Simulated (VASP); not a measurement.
# AgBr: 2 changes to a working input (ionisation energy of a molecule)

AgBr, molecule in box, 2 atoms in the cell. LDA; PAW potentials Br, Ag (LDA set).

This input works:

INCAR.step1:
```
SYSTEM = AgBr
PREC = Accurate ; ENCUT = 320
EDIFF = 1E-6 ; ISMEAR = 0
SIGMA = 0.01 ; LREAL = .False.
LASPH = .True. ; ALGO = Normal
NELM = 120 ; LWAVE = .False.
LCHARG = .False. ; GGA = CA
ISYM = 0 ; IDIPOL = 4
DIPOL = 0.5 0.5 0.5 ; LDIPOL = .True.
```

INCAR.step2, as INCAR.step1 but for:
```
- NELM = 120
+ NELM = 200
+ ISPIN = 2
+ MAGMOM = 0.50 0.50
+ NUPDOWN = 1
+ NELECT = 17.0
```

KPOINTS:
```
Automatic mesh
0
Gamma
  1 1 1
  0 0 0
```

POSCAR:
```
AgBr
1.0
   11.9900000000      0.0000000000      0.0000000000
    0.0000000000     11.9900000000      0.0000000000
    0.0000000000      0.0000000000     11.9900000000
Br Ag
1 1
Direct
    0.5831728754      0.4705085485      0.5419577179
    0.4168271246      0.5294914515      0.4580422821
```

Commands (each step's output is kept before the next begins):
```
cat potpaw_LDA.64/Br/POTCAR potpaw_LDA.64/Ag/POTCAR > POTCAR
cp INCAR.step1 INCAR
mpirun -np 4 vasp_gam > vasp.out
rm WAVECAR CHG
cp INCAR.step2 INCAR
mpirun -np 4 vasp_gam > vasp.out
```

Change A:

```
(all steps)
+ EPSILON = 78.4
```

Change B:

```
(step 2)
- NELECT = 17.0
+ NELECT = 19.0
```

How does each of the changed runs end?

## Answer

- A: The run ends normally, but its results are wrong: vertical ionisation energy 8.224 in place of 9.914 eV. EPSILON of water typed for a molecule in vacuum.
- B: The run ends normally, but its results are wrong: vertical ionisation energy -1.671 in place of 9.914 eV. Electron added where one should be taken.

EPSILON is the medium's dielectric constant, by which VASP divides its corrections.
NELECT counts the electrons, so a cation has one fewer than the neutral molecule.

The working inputs serve as the yardstick here. Their own meshes and cutoffs needn't be converged.

Time and hardware: 4 timed runs behind this (inputs of 2 atoms) needed 18 s to 13 min of wall time each, on 4 MPI ranks of Intel Xeon 6975P-C (Granite Rapids). Among them: LDA relaxation, 13 min. The hosts were shared, so the times are rough.
